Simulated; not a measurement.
# Is this Cd₃Se₂S stable against decomposition?

Method: DFT PBE, scalar-relativistic, plane waves, PAW. All cells share a 420 eV cutoff and Γ-centred k meshes spaced at most about 0.3 Å⁻¹ (2π included). No spin polarisation.

Formation energies are uncorrected and refer to the elements' standard structures at the same level.

All energies are static (0 K, no zero-point motion). The reference forms of S and Se are held partly by dispersion forces, which this level lacks.

The competitors are the elements and 6 reference phases of this chemical system (from databases or known types: Cd2S, Cd2SeS, CdS, CdS2, CdSe, CdSe2), relaxed at the same level; other known phases may be missing.

The candidate was reached from: Se and S ordered on wurtzite sites.

```yaml
crystal:
  lattice:
    - [4.31883, 0.00000, 0.00000]
    - [-2.15941, 3.74021, 0.00000]
    - [0.00000, 0.00000, 21.15482]
  atoms:
    - { symbol: Cd, position: [0.00000, 0.00000, 0.17356] }
    - { symbol: Cd, position: [0.00000, 0.00000, 0.50238] }
    - { symbol: Cd, position: [0.00000, 0.00000, 0.83116] }
    - { symbol: Cd, position: [0.66667, 0.33333, 0.33102] }
    - { symbol: Cd, position: [0.66667, 0.33333, 0.65984] }
    - { symbol: Cd, position: [0.66667, 0.33333, 0.00234] }
    - { symbol: Se, position: [0.00000, 0.00000, 0.95807] }
    - { symbol: Se, position: [0.66667, 0.33333, 0.12921] }
    - { symbol: Se, position: [0.66667, 0.33333, 0.45813] }
    - { symbol: Se, position: [0.66667, 0.33333, 0.78697] }
    - { symbol: S, position: [0.00000, 0.00000, 0.29510] }
    - { symbol: S, position: [0.00000, 0.00000, 0.62394] }
```

Question: Where does it stand against these competitors?

Answer: Not stable. Its formation energy is -0.634 eV/atom. The lowest competing mixture at this composition is this:

```csv
phase,space group,source,share of atoms,ΔE_f (eV/atom)
CdS,P6_3mc (No. 186),COD,0.3333,-0.660
CdSe,F-43m (No. 216),Materials Project,0.6667,-0.633
```

The mixture lies at -0.642 eV/atom, and the candidate lies 8 meV/atom above it. The candidate matches no cell in the subsets of the Crystallography Open Database and the Materials Project at hand. That margin is within the range where metastable phases are often made. Whether it is a true minimum wasn't tested by phonons.
